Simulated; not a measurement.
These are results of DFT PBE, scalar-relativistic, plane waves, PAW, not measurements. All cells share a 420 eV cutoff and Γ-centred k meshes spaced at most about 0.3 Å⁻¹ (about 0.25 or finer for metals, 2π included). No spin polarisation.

All energies are static (0 K, no zero-point motion).

Two forms of Te2Mo2Pt were relaxed alike.

A.

Space group P-6m2 (No. 187). a = 4.085 Å, b = 4.085 Å, c = 8.972 Å, α = 90.00°, β = 90.00°, γ = 120.00°
```csv
atom,site,symmetry,x,y,z
Te,2i,3m.,0.6667,0.3333,0.8057
Mo,2g,3m.,0.0000,0.0000,0.3622
Pt,1f,-6m2,0.6667,0.3333,0.5000
```

B.

Space group P-3m1 (No. 164). a = 3.213 Å, b = 3.213 Å, c = 12.467 Å, α = 90.00°, β = 90.00°, γ = 120.00°
| atom | site | symmetry | x | y | z |
| --- | --- | --- | --- | --- | --- |
| Te | 2d | 3m. | 0.6667 | 0.3333 | 0.3255 |
| Mo | 2d | 3m. | 0.3333 | 0.6667 | 0.1682 |
| Pt | 1a | -3m. | 0.0000 | 0.0000 | 0.0000 |

Question: Which would you expect to be lower, and how large is the difference?

Answer: A is lower, by 151 meV/atom. A has space group P-6m2 (No. 187), 25.9 Å³/atom and no gap on its mesh; B has space group P-3m1 (No. 164), 22.3 Å³/atom and no gap. Counting Te atoms around Mo and Pt (those within 1.25 times the shortest such distance or 1.15 times the sum of covalent radii, 1.27 where that leaves under three; a plus sign parts nearer from farther groups; the shortest distance is added where it exceeds 1.18 times the sum of covalent radii), A has Mo 3, Pt 2 and B has Mo 3, Pt 6+6 from 4.5 Å. Even the lower one lies +0.07 eV/atom against the reference forms of the elements (uncorrected), so neither is stable at this level. In A, Te has 1 Pt at 2.74 Å and 3 Mo at 2.80 Å; around Mo lie 1 Mo at 2.47 Å, 3 Pt at 2.66 Å and 3 Te at 2.80 Å; Pt is surrounded by 6 Mo at 2.66 Å and 2 Te at 2.74 Å. In B, Te is surrounded by 3 Mo at 2.70 Å and 6 Te at 3.21 Å; around Mo lie 3 Te at 2.70 Å, 3 Pt at 2.80 Å and 6 Mo at 3.21 Å; Pt has 6 Mo at 2.80 Å and 6 Pt at 3.21 Å. Both come from invented guesses.

No dispersion correction is applied, so the spacing and binding between layers, chains or molecules are poorly described (P-3m1), and this can change margins and order among such cells. Spin–orbit coupling, which can matter for Pt and Te, is left out. Cells relaxed within their symmetry can be saddle points.
